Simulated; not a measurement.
Field gradients at the nuclei of GaAs

```xyz
4
Lattice="4.0499 0.0000 0.0000 -2.0249 3.5073 0.0000 0.0000 0.0000 6.6748" Properties=species:S:1:pos:R:3 pbc="T T T"
Ga    0.0000    2.3382    0.0064
Ga    2.0249    1.1691    3.3438
As    0.0000    2.3382    2.5034
As    2.0249    1.1691    5.8408
```

Atoms are numbered in the order listed.

The cell was built from the wurtzite type and relaxed in the same program, and has space group P6_3mc; it needn't be a known or the stable phase.

Levels of theory: DFT, PBE, all-electron PAW with datasets made for the crystal, scalar-relativistic; DFT, PBE, PAW with the program's default frozen-core files, scalar-relativistic.

For the crystal-made all-electron datasets (AE datasets): a Γ-centred 9×9×5 k mesh, Fermi–Dirac smearing of 0.05 eV, cutoff 220 eV (chosen by the program for this cell), no spin polarisation. PAW takes a cutoff of 420 eV at this cell. The runs share mesh, smearing and spin set-up.

Vzz is the principal value of largest size of the traceless field-gradient tensor, in 10²¹ V/m², and η = (Vxx − Vyy)/Vzz with |Vzz| ≥ |Vyy| ≥ |Vxx|.

(1) Give the field gradient at each independent site.

Answers

(1) 
```tsv
site	site symmetry	Vzz (η), AE datasets	Vzz (η), PAW
Ga1	3m.	0.33 (η = 0.00)	0.33 (η = 0.00)
As3	3m.	0.91 (η = 0.00)	0.91 (η = 0.00)
```

Timing: of two timed runs behind this (inputs of 4 atoms), the shorter needed 54 s of wall time and the longer 88 s, on one thread of Intel Xeon Platinum 8259CL (Skylake/Cascade Lake). Launch command: `dft run input.yaml --threads 1 --pin off --max-ram 3072MiB --backend cpu --events-out ev --progress --plain --runs-dir out`. The hosts were shared, so the times are rough. The program was a development build.
